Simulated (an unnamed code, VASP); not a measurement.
# InGa7P8 (random alloy of the zinc-blende GaP-InP line, x = 0.125) in two plane-wave programs, part 2 of 2

One calculation is typed for both programs; each brings its own data sets. How far apart do they land? Of the first pair: The structure shown is the start of the unnamed-code relaxation below; VASP solves that cell, so the two are compared at the walk's first step.

VASP 6.6.1 and the unnamed code.

So far: The structure; the unnamed code: relaxation, PBEsol.

### 3. VASP: single point, PBEsol, start cell, pair 1

Level of this step: PBEsol; plane waves and PAW (Ga_d, P, In_d) (VASP).

The same cell, functional and mesh now go to VASP, with its own data sets.

Lines of VASP's logs that name or quote its potential files are left out.

File INCAR:

```
SYSTEM = InGa7P8
PREC = Accurate
ENCUT = 400
EDIFF = 1E-06
NELM = 120
ISMEAR = 0
SIGMA = 0.01
LREAL = Auto
ALGO = Normal
GGA = PS
NBANDS = 336
LORBIT = 11
LWAVE = .FALSE.
LCHARG = .FALSE.
ISIF = 2
LASPH = .TRUE.
GGA_COMPAT = .FALSE.
EFERMI = MIDGAP
NCORE = 2
```

File POSCAR:

```
InGa7P8
1.0
   11.1325000000      0.0000000000      0.0000000000
    0.0000000000     11.1325000000      0.0000000000
    0.0000000000      0.0000000000     11.1325000000
Ga P In
28 32 4
Direct
    0.0029193802      0.9989041096      0.9990478329
    0.0031259825      0.2486323827      0.2505726477
    0.2494228610      0.9993083315      0.2520368291
    0.2500785987      0.2510487312      0.9980238042
    0.0016168875      0.9987693690      0.4997799236
    0.9987603863      0.2492881204      0.7487716146
    0.2479856277      0.0004221873      0.7529845048
    0.2486593308      0.2530428924      0.5000943184
    0.0002155850      0.5011093645      0.0005389625
    0.9996227263      0.7510532225      0.2515068493
    0.2520278464      0.7527329890      0.0039344262
    0.0002874467      0.5015674826      0.5005704020
    0.0004132046      0.7513676173      0.7495980238
    0.2521536043      0.7503256232      0.4993307882
    0.4993757018      0.0000808444      0.9988861442
    0.5007231080      0.2510666966      0.2480305412
    0.7495171794      0.0000628790      0.2475275095
    0.7506310353      0.2476442848      0.9999281383
    0.4999595778      0.9986076802      0.5022860993
    0.7477924994      0.0009880979      0.7514215136
    0.5009476757      0.5002470245      0.0001437233
    0.4994385807      0.7456276667      0.2518661576
    0.7497507298      0.4997889064      0.2500336852
    0.7504513811      0.7494722659      0.0008892881
    0.5039389176      0.4965910622      0.4988367393
    0.5000763530      0.7495890411      0.7523916461
    0.7477116551      0.5005614193      0.7509005165
    0.7510083090      0.7504334157      0.5004985403
    0.1230720862      0.1265483943      0.1208713227
    0.1245542331      0.3776330564      0.3713002470
    0.3730159443      0.1246889737      0.3734201662
    0.3770581630      0.3766180103      0.1259016393
    0.1233236021      0.1245183023      0.6259510442
    0.1234763081      0.3737884572      0.8749786661
    0.3763305637      0.1246620256      0.8734066921
    0.3738603189      0.3753424658      0.6287716146
    0.1243655962      0.6229508197      0.1243655962
    0.1266741523      0.8755086459      0.3765910622
    0.3744621603      0.6258791826      0.3748573995
    0.3724859645      0.8724096115      0.1240871323
    0.1213743544      0.6244509320      0.6264900067
    0.1246440602      0.8753379744      0.8757421963
    0.3756838087      0.6252234449      0.8770267236
    0.3738513362      0.8757601617      0.6251426005
    0.6262474736      0.1242039075      0.1272041320
    0.6253042892      0.3763305637      0.3732944083
    0.8755715248      0.1265214462      0.3734560970
    0.8721041994      0.3770132495      0.1257309679
    0.6285290815      0.1216618010      0.6272176061
    0.6265528857      0.3746687626      0.8739187065
    0.8738827757      0.1259375702      0.8729395913
    0.8748169773      0.3765641141      0.6263462834
    0.6261127330      0.6254210645      0.1262339996
    0.6289333034      0.8757871098      0.3748214687
    0.8729755221      0.6240736582      0.3732135639
    0.8746912194      0.8767662250      0.1253806423
    0.6266157647      0.6295441276      0.6245497417
    0.6244778801      0.8762182798      0.8744307209
    0.8773231529      0.6248012576      0.8738917584
    0.8748708736      0.8770806198      0.6256635976
    0.2486413654      0.5022501684      0.2509229733
    0.2503570627      0.5002110936      0.7487985628
    0.5029238715      0.2506085785      0.7478463957
    0.7514394790      0.2500785987      0.4996631484
```

File KPOINTS:

```
Automatic mesh
0
Gamma
1 1 1
0 0 0
```

PAW data sets: Ga_d, P and In_d (PBE family, release 64).

Started as:

```sh
$ mpirun -np 8 vasp_gam
```

Numbers of over 12 decimals in the logs are rounded to 6 here.

What it wrote:

```text
[banner, memory and clock lines left out]
running    8 mpi-ranks, on    1 nodes
[...]
|                                                                             |
|               ----> ADVICE to this user running VASP <----                  |
|                                                                             |
|     You enforced a specific xc type in the INCAR file but a different       |
|     [... a line on the potential file left out ...]
|     I HOPE YOU KNOW WHAT YOU ARE DOING!                                     |
|                                                                             |

 LDA part: xc-table for (Slater+PW92), standard interpolation
 POSCAR, INCAR and KPOINTS ok, starting setup
[...]
entering main loop
       N       E                     dE             d eps       ncg     rms          rms(c)
DAV:   1     0.928530302491E+04    0.92853E+04   -0.20041E+05   712   0.247E+03
DAV:   2     0.222799390154E+04   -0.70573E+04   -0.68308E+04   672   0.715E+02
DAV:   3     0.193746887405E+02   -0.22086E+04   -0.20638E+04   840   0.263E+02
DAV:   4    -0.291234915949E+03   -0.31061E+03   -0.29811E+03   816   0.961E+01
[...]
DAV:  18    -0.306518879778E+03   -0.35317E-05   -0.62842E-05   848   0.221E-02    0.633E-02
DAV:  19    -0.306518881495E+03   -0.17171E-05   -0.73551E-06   632   0.119E-02    0.639E-02
DAV:  20    -0.306518881790E+03   -0.29498E-06   -0.15508E-06   464   0.195E-02
   1 F= -.30651888E+03 E0= -.30651888E+03  d E =0.000000E+00
```

From OUTCAR (step 3):

```text
  Total      -20.4534689    -20.5213376    -20.9042681      0.0940377      0.9000901     -0.4029615
  in kB      -23.7519596    -23.8307734    -24.2754583      0.1092030      1.0452459     -0.4679463
  external PRESSURE =     -23.9527304 kB  Pullay stress =       0.0000000 kB

 POSITION                                       TOTAL-FORCE (eV/Angst)
 -----------------------------------------------------------------------------------
      0.03250     11.12030     11.12190        -0.464989      0.167854     -0.038572
      0.03480      2.76790      2.78950        -0.403280      0.160523     -0.249746
      2.77670     11.12480      2.80580        -0.111948      0.105334     -0.430805
      2.78400      2.79480     11.11050         0.134013     -0.054817      0.088605
      0.01800     11.11880      5.56380        -0.235220      0.183107     -0.022292
     11.11870      2.77520      8.33570        -0.016595      0.116218      0.101222
      2.76070      0.00470      8.38260         0.117324      0.005699     -0.204924
      2.76820      2.81700      5.56730        -0.033866     -0.177871     -0.054365
      0.00240      5.57860      0.00600        -0.181307     -0.205341     -0.067961
     11.12830      8.36110      2.79990        -0.008435     -0.060213     -0.161707
      2.80570      8.37980      0.04380        -0.400068     -0.411586     -0.404682
      0.00320      5.58370      5.57260        -0.237333     -0.107446     -0.128647
      0.00460      8.36460      8.34490        -0.184835      0.059472      0.016738
      2.80710      8.35300      5.55880        -0.224607     -0.055498      0.243728
[...]
-----------------------------------------------------------------------------------
    total drift:                                0.000967     -0.000793      0.000783

  FREE ENERGIE OF THE ION-ELECTRON SYSTEM (eV)
  ---------------------------------------------------
  free  energy   TOTEN  =      -306.5188817903 eV

  energy  without entropy=     -306.5188817903  energy(sigma->0) =     -306.51888179

[... 2 further parts left out ...]
```

The run ends at a pressure of -2.40 GPa, with forces up to 2.5 eV/Å.

### 4. Differences

Known differences besides the potentials themselves: fixed occupations in the unnamed code, narrow Gaussian smearing in VASP; the cutoff is 420 eV in the unnamed code and 400 eV in VASP (PREC = Accurate, projectors in real space); the unnamed code makes its cores anew for this functional, VASP keeps those of its PBE data sets. Total energies have different zeros and are not compared.

Forces on 10 of the 64 atoms, those with the largest forces and the largest differences (eV/Å; atoms numbered as in POSCAR):

```
atom         unnamed x, y, z            VASP x, y, z
Ga11  -0.405, -0.415, -0.408  -0.400, -0.412, -0.405
 P30   -1.006, -1.192, 1.495   -1.004, -1.191, 1.492
 P36   0.348, -0.139, -2.467   0.346, -0.137, -2.463
 P37   -0.940, 1.390, -0.916   -0.939, 1.386, -0.915
 P39     1.071, 0.615, 1.191     1.070, 0.618, 1.189
 P41   -0.409, 1.101, -1.118   -0.411, 1.100, -1.119
 P47   1.036, -1.174, -0.891   1.035, -1.172, -0.890
 P50     0.774, 0.934, 1.139     0.774, 0.935, 1.137
In61   0.429, -0.080, -0.305   0.424, -0.078, -0.303
In62    -0.352, 0.292, 0.507    -0.349, 0.290, 0.503
```

The forces differ by 1.9 meV/Å r.m.s., which is 0.4 % of the r.m.s. force of 0.493 eV/Å (both taken over all components). VASP's last cycles still show a density residual of 6e-03, so its state may not be settled.

### 5. The unnamed code: relaxation, PBEsol

This run makes the geometry at which the two programs are then compared. The cell compared in this pair holds 1332.39 Å³, against 1379.68 Å³ for the pair before.

The structure compared here is the end of the unnamed-code relaxation.

This is the run of step 2 again, met here at its other cell.

### 6. VASP: single point, PBEsol, relaxed cell, pair 2

The same cell, functional and mesh now go to VASP, with its own data sets.

INCAR, as its differences from that of step 3:

```diff
@@ -2,3 +2,3 @@
 PREC = Accurate
-ENCUT = 400
+ENCUT = 500
 EDIFF = 1E-06
```

File POSCAR:

```
InGa7P8
1.0
   10.9984460000      0.0015900000      0.0010570000
    0.0015900000     11.0076520000     -0.0001400000
    0.0010570000     -0.0001400000     11.0053960000
Ga P In
28 32 4
Direct
    0.9997700000      0.0000000000      0.9998500000
    0.9997100000      0.2475400000      0.2484800000
    0.2501700000      0.9999500000      0.2501700000
    0.2480800000      0.2453700000      0.0023600000
    0.0022800000      0.9979500000      0.4998400000
    0.0000500000      0.2481700000      0.7527900000
    0.2477000000      0.9979500000      0.7503800000
    0.2479100000      0.2459200000      0.4976300000
    0.9962700000      0.5003300000      0.0005800000
    0.9980400000      0.7521900000      0.2495400000
    0.2500700000      0.7542600000      0.0002400000
    0.9977300000      0.5024600000      0.5001600000
    0.9982900000      0.7525200000      0.7495900000
    0.2501100000      0.7549500000      0.5000200000
    0.4999800000      0.9979700000      0.0024300000
    0.5001600000      0.2481700000      0.2473500000
    0.7503300000      0.9979800000      0.2477700000
    0.7523400000      0.2503600000      0.0022200000
    0.4982400000      0.9957300000      0.4981100000
    0.7519000000      0.9958200000      0.7520600000
    0.5047400000      0.5026800000      0.0022100000
    0.5024200000      0.7528600000      0.2502800000
    0.7500100000      0.5025500000      0.2480000000
    0.7504100000      0.7507500000      0.0001600000
    0.5021700000      0.5049700000      0.4973200000
    0.5022300000      0.7521800000      0.7507400000
    0.7527400000      0.5050600000      0.7526300000
    0.7502700000      0.7502700000      0.5000400000
    0.1246200000      0.1232800000      0.1262100000
    0.1163300000      0.3680500000      0.3812100000
    0.3755000000      0.1239200000      0.3738400000
    0.3813400000      0.3682800000      0.1163900000
    0.1248100000      0.1241500000      0.6261600000
    0.1191600000      0.3681600000      0.8836700000
    0.3674000000      0.1164100000      0.8820200000
    0.3752400000      0.3754100000      0.6096700000
    0.1182000000      0.6322300000      0.1181000000
    0.1258300000      0.8751800000      0.3736000000
    0.3808600000      0.6350200000      0.3806100000
    0.3751200000      0.8752000000      0.1271900000
    0.1182400000      0.6344100000      0.6175100000
    0.1236900000      0.8750400000      0.8743200000
    0.3822100000      0.6322100000      0.8823500000
    0.3743300000      0.8752000000      0.6266800000
    0.6262600000      0.1241100000      0.1246900000
    0.6188100000      0.3823300000      0.3664600000
    0.8818400000      0.1163600000      0.3675200000
    0.8752100000      0.3752100000      0.1273400000
    0.6260100000      0.1097800000      0.6245900000
    0.6336000000      0.3824400000      0.8812000000
    0.8738700000      0.1240400000      0.8753100000
    0.8814400000      0.3824100000      0.6337200000
    0.6264100000      0.6280100000      0.1260900000
    0.6266100000      0.8752600000      0.3742700000
    0.8740300000      0.6255400000      0.3739300000
    0.8744300000      0.8752800000      0.1236800000
    0.6262200000      0.6255900000      0.6261800000
    0.6258800000      0.8751500000      0.8766500000
    0.8759000000      0.6280000000      0.8756200000
    0.8752400000      0.8752200000      0.6245100000
    0.2500700000      0.4999400000      0.2501700000
    0.2481400000      0.5021200000      0.7501700000
    0.5000600000      0.2487200000      0.7521600000
    0.7521600000      0.2507900000      0.4981200000
```

KPOINTS is that of step 3.

Started as:

```sh
$ mpirun -np 8 vasp_gam
```

What it wrote:

```text
[banner, memory and clock lines left out]
running    8 mpi-ranks, on    1 nodes
[...]
[... a notice as in an earlier step ...]

 LDA part: xc-table for (Slater+PW92), standard interpolation
 POSCAR, INCAR and KPOINTS ok, starting setup
[...]
entering main loop
       N       E                     dE             d eps       ncg     rms          rms(c)
DAV:   1     0.104590809682E+05    0.10459E+05   -0.22546E+05   712   0.285E+03
DAV:   2     0.258882947210E+04   -0.78703E+04   -0.75658E+04   672   0.834E+02
DAV:   3     0.950773558462E+02   -0.24938E+04   -0.23645E+04   816   0.297E+02
DAV:   4    -0.284297914585E+03   -0.37938E+03   -0.35230E+03   816   0.109E+02
[...]
DAV:  19    -0.308845740606E+03   -0.15447E-05   -0.15631E-06   408   0.141E-02    0.169E-02
DAV:  20    -0.308845736273E+03    0.43329E-05   -0.25610E-05   640   0.776E-02    0.994E-03
DAV:  21    -0.308845736833E+03   -0.55946E-06   -0.85755E-06   664   0.166E-02
   1 F= -.30884574E+03 E0= -.30884574E+03  d E =0.000000E+00
```

Parts of OUTCAR (step 6):

```text
  Total        0.0421084      0.0152152      0.0533486      0.0149822      0.0108630     -0.0210371
  in kB        0.0506347      0.0182960      0.0641508      0.0180159      0.0130625     -0.0252968
  external PRESSURE =       0.0443605 kB  Pullay stress =       0.0000000 kB

 POSITION                                       TOTAL-FORCE (eV/Angst)
 -----------------------------------------------------------------------------------
     10.99697      0.00145     11.00480         0.002302     -0.000173      0.000053
     10.99591      2.72639      2.73564         0.001538     -0.000961      0.001999
      2.75334     11.00746      2.75334         0.000382      0.001756     -0.002238
      2.72889      2.70134      0.02620         0.000186     -0.000087     -0.000758
      0.02719     10.98502      5.50080        -0.000860      0.002009     -0.001194
      0.00174      2.73166      8.28472         0.000310      0.004170      0.001405
      2.72669     10.98538      8.25835         0.001218      0.000791      0.001393
      2.72754      2.70733      5.47684        -0.000669      0.003321      0.001400
     10.95822      5.50904      0.00737        -0.000081     -0.001429     -0.003210
     10.97835      8.28140      2.74724         0.001356     -0.002385     -0.002808
      2.75158      8.30303      0.00280         0.001793      0.000061     -0.002291
     10.97481      5.53242      5.50544         0.002423     -0.001983      0.004013
     10.98163      8.28496      8.25048         0.001574     -0.004045     -0.001390
      2.75255      8.31055      5.50308        -0.000845     -0.002527      0.000088
[...]
-----------------------------------------------------------------------------------
    total drift:                               -0.019000      0.006005      0.001594

  FREE ENERGIE OF THE ION-ELECTRON SYSTEM (eV)
  ---------------------------------------------------
  free  energy   TOTEN  =      -308.8457368326 eV

  energy  without entropy=     -308.8457368326  energy(sigma->0) =     -308.84573683

[... 1 part as in an earlier step ...]

[... 1 further part left out ...]
```

The run ends at a pressure of 0.00 GPa, with forces up to 0.019 eV/Å.

### 7. Comparison

What differs besides the data sets and the points named for the pairs above, as far as they apply: the cutoff is 420 eV in the unnamed code and 500 eV in VASP (PREC = Accurate, projectors in real space). Total energies have different zeros and are not compared.

Compared:

```csv
quantity,unnamed code,VASP,difference
pressure (GPa),0.00,0.00,0.00
gap on the k mesh (eV),1.408,1.411,-0.002
```

The largest component of a force difference here is 13 meV/Å. A gap on the mesh is an upper bound, since the band edges may lie between its points.

### 8. Results

```yaml
r_m_s_force_difference_single_point_pbesol_start_cell_pair_1: 0.38 % of the r.m.s. force
difference_in_gap_on_the_k_mesh_single_point_pbesol_relaxed_cell_pair_2: -0.0024 eV
```

The r.m.s. force difference is 0.38 % of the r.m.s. force (single point, PBEsol, start cell, pair 1), within the 3 % picked in this series as the mark of a large difference. How closely two codes agree says nothing of how well the functional describes the real material.

[Lines on the potential files, build, host, timing and source positions are cut from VASP's logs without a mark.]

[Logs are printed without paths, hosts, clocks, repeated set-up lines and the standing remarks that a program may print on its own settings, such as how far it seeks lower states.]

[Hosts, paths, dates, database ids (printed as entryN), source tags and the programs' standing remarks are cut or masked in the printed files.]

[VASP runs that did not converge can be left out without a line of their own.]
